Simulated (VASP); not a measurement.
The system is MnS2.

```
Mn S
1.0
     0.00000    2.85215    2.85215
     2.85215    0.00000    2.85215
     2.85215    2.85215    0.00000
Mn S
1 2
Direct
  0.00000 0.00000 0.00000
  0.25000 0.25000 0.25000
  0.75000 0.75000 0.75000
```

Measurements of this composition are mostly on another form, of space group No. 205.

Base run:

- Program: VASP 6.6.1
- Functional: PW91
- Potentials or basis: VASP PAW PBE potentials, release 64 (Mn_pv, S)
- Cutoff: 520 eV
- k mesh: 6 × 6 × 6
- Occupations: fermi-dirac, width 0.05 eV
- Spin: collinear spin, ferromagnetic start
- Starting moments: [4.0, 0.0, 0.0] μB

Its results: pressure -6.4 GPa; net moment 0.89 μB per cell; site moments Mn +0.96; S -0.04 μB.

Question: The run is repeated on the same cell with these changes: functional from PW91 to PBEsol. What comes out?

Answer: Pressure -3.3 GPa; net moment 2.03 μB per cell; site moments Mn +2.35; S -0.16 μB.

Caveats: the PAW data sets were made with another functional, which shifts forces and pressure a little; a cell with one magnetic atom can't hold antiferromagnetic order, which such compounds often take; the moment fell far below its start of 4 μB, so a state of higher moment may lie lower in energy (some runs).

Wall time of the runs with 3 atoms in the input: PBEsol band structure, 2.2 min; PW91 band structure, 2.9 min. They ran on one MPI rank of Intel Xeon Platinum 8259CL (Skylake/Cascade Lake). Launch command: `mpirun -np 1 vasp_std > vasp.out`. This isn't a like-for-like benchmark. The hosts were shared, so the times are rough.
